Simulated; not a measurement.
**ErBe under compression: one row to predict**

It was reached by relaxing an invented guess, and it needn't be the stable form of this composition.

Method: DFT PBE, scalar-relativistic, plane waves, PAW, and for the lanthanide a 4f-in-core norm-conserving potential. Settings of the last relaxation (2-atom cell): 770 eV, 14×14×14 k points, Gaussian smearing of 0.10 eV, no spin polarisation.

```cif
data_structure
_symmetry_space_group_name_H-M 'Pm-3m'
_symmetry_Int_Tables_number 221
_cell_length_a 3.3689
_cell_length_b 3.3689
_cell_length_c 3.3689
_cell_angle_alpha 90.000
_cell_angle_beta 90.000
_cell_angle_gamma 90.000
_cell_volume 38.23
loop_
_atom_site_label
_atom_site_type_symbol
_atom_site_symmetry_multiplicity
_atom_site_Wyckoff_symbol
_atom_site_fract_x
_atom_site_fract_y
_atom_site_fract_z
_atom_site_occupancy
Er1 Er 1 b 0.50000 0.50000 0.50000 1
Be1 Be 1 a 0.00000 0.00000 0.00000 1
```

The cell was set to several volumes, with shape and atoms relaxed at each where symmetry leaves them free. Pressure is positive in compression, and energies count from the lowest row. No row has a gap on its mesh.

```csv
row,V (Å³/atom),P (GPa),ΔE (meV/atom)
1,16.823,9.97,65.4
2,17.397,6.98,35.4
3,17.970,?,?
4,18.544,2.05,3.7
5,19.117,0.00,0.0
6,19.691,-1.83,3.2
7,20.264,-3.45,12.5
8,21.029,-5.33,33.4
```

Task: Find B = −V·ΔP/ΔV from rows 4 and 6 and from rows 1 and 2, and from the two its slope B′ and its value B0 at zero pressure.

Result: Rows 4 and 6 give −(18.544 + 19.691)/2 × (-1.83 − (2.05))/(19.691 − 18.544) = 64.7 GPa at a mean pressure of 0.11 GPa. Rows 1 and 2 give −(16.823 + 17.397)/2 × (6.98 − (9.97))/(17.397 − 16.823) = 89.1 GPa at a mean pressure of 8.48 GPa. So B′ = (89.1 − 64.7)/(8.48 − (0.11)) = 2.92 and B0 = 64.7 − 2.92 × (0.11) = 64.4 GPa. A third-order Birch–Murnaghan fit to all the energies gives B0 = 64.2 GPa and B′ = 2.9.

Task: Estimate the pressure and energy of row 3.

Result: From row 5, V0 = 19.117 × (1 + (0.00)/64.4) = 19.117 Å³/atom. Murnaghan's form P = (B0/B′)·[(V0/V)^B′ − 1] gives (64.4/2.92) × [(19.117/17.970)^2.92 − 1] = 4.37 GPa; the computed pressure is 4.36 GPa, so the estimate is off by +0.01 GPa. The work of compression from row 4, with the mean of the two pressures, gives ΔE = 3.7 + (4.37 + 2.05)/2 × (18.544 − 17.970)/160.2 × 1000 = 15.2 meV/atom (1 eV/Å³ = 160.2 GPa); the computed value is 15.2 meV/atom.

All volumes keep the k mesh of the relaxed cell. A later test with randomly moved atoms came back to the same energy, though modes that don't fit the test's cell weren't probed.

The lanthanide is trivalent by construction, without f bands, f moments or other valences.

Wall-clock times with 2 atoms in the input, where recorded: PBE single point (7 runs), 11 to 17 s each; PBE cell relaxation (2 runs), 76 s to 2.7 min each. They ran on one thread of Intel Xeon at 2.5 GHz (Skylake/Cascade Lake). Launch command: `dft run input.yaml --threads 1 --pin off --max-ram 2816MiB --backend cpu --events-out ev --progress --plain --runs-dir out`. Each time covers all that its run computed. The hosts were shared with other jobs. The program was a development build.
